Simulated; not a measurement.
Set up this calculation, as the native input.

```yaml
Task: relaxation of cell and atoms
Functional: PBEsol0
Potentials_or_basis: built-in PAW
Cutoff: "420 eV (not typed: the program's choice for these potentials)"
k_mesh: 4 × 4 × 4
Occupations: fermi-dirac, width 0.05 eV
Spin: no spin polarisation
```

TiMo:

```xyz
2
Lattice="3.1649 0.0000 0.0000 0.0000 3.1649 0.0000 0.0000 0.0000 3.1649" Properties=species:S:1:pos:R:3 pbc="T T T"
Ti    1.5825    1.5825    1.5825
Mo    0.0000    0.0000    0.0000
```

The cell was built by a generator and needn't be a form met in nature.

These files were run (other wordings do the same):

input

```
crystal:
  lattice:
    - [3.16491, 0.0, 0.0]
    - [0.0, 3.16491, 0.0]
    - [0.0, 0.0, 3.16491]
  atoms:
    - { symbol: Ti, position: [0.5, 0.5, 0.5] }
    - { symbol: Mo, position: [0.0, 0.0, 0.0] }
hamiltonian:
  xc: { exchange: pbesol, correlation: pbesol, exx: { coeff: 0.25 } }
  pseudopotentials: { kind: paw }
kpoints:
  mp_grid: { grid: [4, 4, 4] }
scf:
  occupations: { method: fermi_dirac, width: 0.05 }
output:
  forces: true
  stress: true
  eigenvalues: true
relax:
  f_tol: 0.01
  max_steps: 40
  cell: { stress_tol: 0.05 }
```

Results of the run:

| Quantity | Value |
| --- | --- |
| Relaxed volume | 15.06 Å³/atom |
| Relaxed cell | a = 3.111 Å, b = 3.111 Å, c = 3.111 Å, α = 90.00°, β = 90.00°, γ = 90.00° |
| Space group after relaxing (to 0.05 Å) | Pm-3m (No. 221) |
| Energy gained by relaxing | 26.1 meV/atom |
| Ionic steps | 5 |
| Pressure after relaxing | 0.0 GPa |
| Band gap on the k mesh | none (metal or under the smearing width) |

Caveat: the k mesh is coarse (spacing up to 0.50 Å⁻¹), so the values aren't converged, least of all with exact exchange; the plane-wave basis is chosen anew once the cell has moved, so the energies of steps on either side of that aren't comparable; the PAW data sets come from PBE, with cores solved anew for the run's functional, which leaves a small shift of forces and pressure.

Run time: 81 s on 1 × NVIDIA H100 80GB HBM3 with 2 threads of AMD EPYC 7R13 Processor (Zen 3), on a shared host, peak memory 1.4 GiB.
